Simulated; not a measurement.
All numbers below come from an electronic-structure code, DFT PBE, scalar-relativistic, plane waves, PAW. Settings: cutoff 420 eV, Γ-centred meshes spaced at most about 0.3 Å⁻¹, and about 0.25 Å⁻¹ or finer for metals (2π included), Gaussian smearing. Spin is collinear.

Energies over the elements count from the elements' standard structures at the same level, with no fitted energy shifts.

All energies are static (0 K, no zero-point motion). Another magnetic order may lie lower.

The competitors are the elements and 8 reference phases of this chemical system (from databases or known types: Fe13Co3, Fe15Co, Fe3Co, Fe5Co3, Fe7Co, Fe9Co7, FeCo, FeCo3), relaxed at the same level; other known phases may be missing.

Problem. Propose a crystal containing Fe and Co that lies within 0.1 eV/atom of the hull of database phases or under it, and is metallic.

Solution. Fe2Co3, space group I4/mmm (No. 139), at 0.033 eV/atom against the elements, with no gap on its mesh. Fe is surrounded by 8 Co at 2.51–2.54 Å and 4 Fe at 2.53 Å; Co on a site of symmetry 4mm has 8 Co at 2.45–2.53 Å and 4 Fe at 2.54 Å; Co on a site of symmetry 4/mmm has 8 Fe at 2.51 Å and 4 Co at 2.53 Å.

```xyz
5
Lattice="-1.2666 1.2666 8.8006 1.2666 -1.2666 8.8006 1.2666 1.2666 -8.8006" Properties=species:S:1:pos:R:3 pbc="T T T"
Fe    0.0000    0.0000   15.8370
Fe    0.0000    0.0000    1.7641
Co    0.0000    0.0000   12.3671
Co    0.0000    0.0000    5.2341
Co    0.0000    0.0000    8.8006
```

The lowest competing mixture:

| phase | space group | source | share of atoms | ΔE_f (eV/atom) |
| --- | --- | --- | --- | --- |
| Co | - | element | 0.2000 | -0.0005 |
| FeCo | Pm-3m (No. 221) | COD | 0.8000 | -0.066 |

The lowest database cell of Co (-0.0005) lies slightly below the reference, hence the non-zero entry.

The candidate lies 86 meV/atom above it. The candidate matches no cell in the subsets of the Crystallography Open Database and the Materials Project at hand. It is metastable at best. Whether it is a true minimum wasn't tested by phonons. It carries parallel moments up to 2.6 μB. Other answers may fit too; this one was computed.
